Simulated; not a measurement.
**Field gradients at the nuclei in LiTaO3 under strain**

The cell is a structure deposited in the COD, relaxed with PBE at fixed cell and then changed (z stretched by 2 %, ions relaxed).

```
CELL_PARAMETERS angstrom
2.57665 1.48763 4.68540
-2.57665 1.48763 4.68540
0.00000 -2.97525 4.68540
ATOMIC_POSITIONS crystal
Li 0.28780 0.28780 0.28780
Li 0.78780 0.78780 0.78780
Ta 0.00535 0.00535 0.00535
Ta 0.50535 0.50535 0.50535
O 0.12150 0.36960 0.73136
O 0.73136 0.12150 0.36960
O 0.36960 0.73136 0.12150
O 0.23136 0.86960 0.62150
O 0.86960 0.62150 0.23136
O 0.62150 0.23136 0.86960
```

Sites (sets of like atoms) are named by element and the number of their first atom in this list.

Computed with an electronic-structure code: DFT, PBE, plane waves and PAW, scalar-relativistic, 420 eV cutoff, Γ-centred 7×7×7 k-points, Fermi–Dirac smearing 0.02 eV.

C_Q = eQV_zz/h, which is 24.18 MHz for Q = 1 b and V_zz = 10²¹ V/m²; η = (V_xx − V_yy)/V_zz. Directions are in the Cartesian axes of the cell vectors above, for the atom listed; none is given where the gradient is under 0.02 or η is above 0.95.

```csv
site,first atom,first shell,V_zz (10²¹ V/m²),η,"direction of V_zz (x, y, z)"
Li,1,6 O at 2.05–2.31 Å,0.075,0.00,0.00 0.00 1.00
Ta,3,6 O at 1.92–2.10 Å,1.50,0.00,0.00 0.00 1.00
O,5,"2 Ta at 1.92–2.10 Å, 2 Li at 2.05–2.31 Å; also 1 Li at 3.28 Å",2.20,0.71,0.12 0.69 0.71
```

An axis of threefold or higher order runs through Li and Ta, so V_zz lies along it and η is zero.

Without spin–orbit coupling the gradients at and beside Ta can be off by some per cent, at some sites by more. With these PAW files V_zz is typically within 2 to 3 % of all-electron values, but misses above 10 % occur on Li, Ta.

Time and hardware: the run behind this (10 atoms in its input) needed 12 s on 4 threads of Intel Xeon 6975P-C (Granite Rapids), with a peak memory of 0.61 GiB. Command: `dft run input.yaml --threads 4 --pin off --max-ram 8192MiB --backend cpu --events-out ev --progress --plain --runs-dir out`. The host was shared, and the program was a development build.
